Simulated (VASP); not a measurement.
# GaN: band structure

GaN, P6_3mc (no. 186), 4 atoms in the cell. R2SCAN; PAW potentials Ga_d, N (PBE set).

What the run is for: bands; k points a path segment: 32; Route: KPOINTS_OPT.

## Input

INCAR:
```
METAGGA  = R2SCAN         # meta-GGA
ISMEAR   = 0              # smearing method
SIGMA    = 0.03           # smearing width, eV
LWAVE    = F              # write WAVECAR
LCHARG   = F              # write CHGCAR
NBANDS   = 42             # bands
PREC     = Accurate       # precision mode
LASPH    = T              # aspherical terms in the spheres
LREAL    = F              # projectors in reciprocal space
ALGO     = Normal         # electronic algorithm
EDIFF    = 1E-7           # SCF threshold, eV
NELM     = 120            # most SCF steps
GGA_COMPAT= F            
ENCUT    = 640            # plane-wave cutoff, eV
EFERMI   = MIDGAP       
LMIXTAU  = T            
KPAR     = 2             
```

KPOINTS:
```
Automatic mesh
0
Gamma
  10 10 6
  0 0 0
```

KPOINTS_OPT:
```
path GMKGALHA,LM,KH
32
line-mode
reciprocal
 0.0000000000  0.0000000000  0.0000000000  G
 0.5000000000  0.0000000000  0.0000000000  M

 0.5000000000  0.0000000000  0.0000000000  M
 0.3333333333  0.3333333333  0.0000000000  K

 0.3333333333  0.3333333333  0.0000000000  K
 0.0000000000  0.0000000000  0.0000000000  G

 0.0000000000  0.0000000000  0.0000000000  G
 0.0000000000  0.0000000000  0.5000000000  A

 0.0000000000  0.0000000000  0.5000000000  A
 0.5000000000  0.0000000000  0.5000000000  L

 0.5000000000  0.0000000000  0.5000000000  L
 0.3333333333  0.3333333333  0.5000000000  H

 0.3333333333  0.3333333333  0.5000000000  H
 0.0000000000  0.0000000000  0.5000000000  A

 0.5000000000  0.0000000000  0.5000000000  L
 0.5000000000  0.0000000000  0.0000000000  M

 0.3333333333  0.3333333333  0.0000000000  K
 0.3333333333  0.3333333333  0.5000000000  H
```

POSCAR:
```
GaN
1.0
    3.1800000000      0.0000000000      0.0000000000
   -1.5900000000      2.7539607840      0.0000000000
    0.0000000000      0.0000000000      5.1660000000
Ga N
2 2
Direct
    0.6666666667      0.3333333333      0.5000000000
    0.3333333333      0.6666666667      0.0000000000
    0.6666666667      0.3333333333      0.8750000000
    0.3333333333      0.6666666667      0.3750000000
```

Commands:
```
cat potpaw_PBE.64/Ga_d/POTCAR potpaw_PBE.64/N/POTCAR > POTCAR
mpirun -np 2 vasp_std > vasp.out
```

## Result

- Smallest gap over path and mesh (eV): 2.376
- Fermi level (eV): 6.354

Limits: r2SCAN gaps are mostly well below measured ones.

VASP 6.6.1 took 1474 s on 2 cores (Intel Xeon Platinum 8375C @ 2.90GHz (Ice Lake)), a shared host.
